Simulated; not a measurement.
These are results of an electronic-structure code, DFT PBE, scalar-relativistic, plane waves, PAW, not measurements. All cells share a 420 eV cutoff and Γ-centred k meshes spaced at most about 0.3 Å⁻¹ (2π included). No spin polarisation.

These are static total energies at zero pressure.

Two forms of Cd3SeS2 were relaxed alike.

A.

```cif
data_structure
_symmetry_space_group_name_H-M 'P6_3mc'
_symmetry_Int_Tables_number 186
_cell_length_a 4.2570
_cell_length_b 4.2570
_cell_length_c 20.8231
_cell_angle_alpha 90.000
_cell_angle_beta 90.000
_cell_angle_gamma 120.000
_cell_volume 326.80
loop_
_atom_site_label
_atom_site_type_symbol
_atom_site_symmetry_multiplicity
_atom_site_Wyckoff_symbol
_atom_site_fract_x
_atom_site_fract_y
_atom_site_fract_z
_atom_site_occupancy
Cd1 Cd 2 b 0.66667 0.33333 0.99978 1
Cd2 Cd 2 b 0.66667 0.33333 0.33800 1
Cd3 Cd 2 b 0.66667 0.33333 0.66179 1
Se1 Se 2 b 0.66667 0.33333 0.79076 1
S1 S 2 b 0.66667 0.33333 0.12336 1
S2 S 2 b 0.66667 0.33333 0.46130 1
```

B.

```cif
data_structure
_symmetry_space_group_name_H-M 'P3m1'
_symmetry_Int_Tables_number 156
_cell_length_a 4.2568
_cell_length_b 4.2568
_cell_length_c 20.8239
_cell_angle_alpha 90.000
_cell_angle_beta 90.000
_cell_angle_gamma 120.000
_cell_volume 326.79
loop_
_atom_site_label
_atom_site_type_symbol
_atom_site_symmetry_multiplicity
_atom_site_Wyckoff_symbol
_atom_site_fract_x
_atom_site_fract_y
_atom_site_fract_z
_atom_site_occupancy
Cd1 Cd 1 c 0.66667 0.33333 0.00702 1
Cd2 Cd 1 c 0.66667 0.33333 0.33078 1
Cd3 Cd 1 c 0.66667 0.33333 0.66901 1
Cd4 Cd 1 a 0.00000 0.00000 0.16880 1
Cd5 Cd 1 a 0.00000 0.00000 0.49279 1
Cd6 Cd 1 a 0.00000 0.00000 0.83082 1
Se1 Se 1 a 0.00000 0.00000 0.62174 1
Se2 Se 1 a 0.00000 0.00000 0.95976 1
S1 S 1 c 0.66667 0.33333 0.13030 1
S2 S 1 c 0.66667 0.33333 0.45434 1
S3 S 1 c 0.66667 0.33333 0.79230 1
S4 S 1 a 0.00000 0.00000 0.29234 1
```

Problem. Which arrangement of the elements on these sites is preferred, and by what margin?

Solution. They are level within the accuracy (under 1 meV/atom apart). The two share one framework of sites and differ in which element sits where. A has Se and S ordered on wurtzite sites, space group P6_3mc (No. 186), 27.2 Å³/atom and a gap of 0.73 eV on its mesh; B has Se and S ordered on wurtzite sites, space group P3m1 (No. 156), 27.2 Å³/atom and a gap of 0.71 eV. Counting S or Se atoms around Cd (for each partner element, those within 1.25 times its shortest distance or 1.15 times the sum of covalent radii, where it is the nearest in units of that sum or under 1.3), A and B both have Cd 4. In A, Cd on its first site is surrounded by 4 S at 2.57–2.59 Å; Se has 4 Cd at 2.65–2.69 Å; around S on its first site lie 4 Cd at 2.57–2.58 Å; 3 more sites not described. In B, Cd on its first site is surrounded by 1 S at 2.57 Å and 3 Se at 2.65 Å; around Se on its first site lie 4 Cd at 2.65–2.69 Å; S on its first site has 4 Cd at 2.57–2.59 Å; 9 more sites not described. Both come from invented guesses. Shaken at random and relaxed again, A came back.

Kohn–Sham gaps at this level usually fall short of measured ones. Cells without such a test can be saddle points.
